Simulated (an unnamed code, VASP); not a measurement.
**Two plane-wave programs on Ta2S**

```
CELL_PARAMETERS angstrom
2.79098 0.00000 0.00000
0.00000 2.79098 0.00000
0.00000 0.00000 7.58271
ATOMIC_POSITIONS crystal
Ta 0.50000 0.50000 0.18649
Ta 0.50000 0.50000 0.81351
S 0.50000 0.50000 0.50000
```

Alike in both runs: task single point; functional PBE; k mesh 6 × 6 × 2; occupations gaussian, width 0.1 eV; collinear spin.

|  | VASP | unnamed code |
| --- | --- | --- |
| version | VASP 6.6.1 | unnamed code |
| potentials or method | VASP PAW PBE potentials, release 64 (Ta_pv, S) | scalar-relativistic, plane waves, PAW |
| plane-wave cutoff (eV) | 520 | 420 |
| valence electrons in the cell | 28 | 32 |

VASP gave:

- gap on the k mesh at the Fermi level (eV): none
- pressure (GPa): 0.1
- largest component of the traceless stress (GPa): 1.93
- rms of the force components (eV/Å): 0.075
- net moment per atom (μB): 0.00

**Question.** Estimate the unnamed code's values.

**Answer.** gap on the k mesh at the Fermi level (eV): none; pressure (GPa): 0.0; largest component of the traceless stress (GPa): 1.87; rms of the force components (eV/Å): 0.070; net moment per atom (μB): 0.00.

Atom by atom the forces differ by 0.005 eV/Å (rms over components). A gap of «none» marks a metal or a gap that the smearing closes. The functional is the same, so the differences come from potentials, cutoffs and numerics. The two sets of potentials don't hold the same shells in valence. The unnamed code warned: «seeded_moment_not_kept».

Caveats: the k mesh is coarse (spacing up to 0.41 Å⁻¹), so the values aren't converged. The runs have no spin-orbit coupling, so splittings on Ta are missing.

Cost of the runs:

- unnamed code: 6 s of wall time on 1 thread of an Arm Neoverse V2, started by `dft run input.yaml --threads 1 --pin off --max-ram 2048MiB --backend cpu --events-out ev --progress --plain --runs-dir out`.

Each run was timed once on a host shared with other jobs, which can slow it. A run may also have computed things that aren't shown. The unnamed code was a development build.
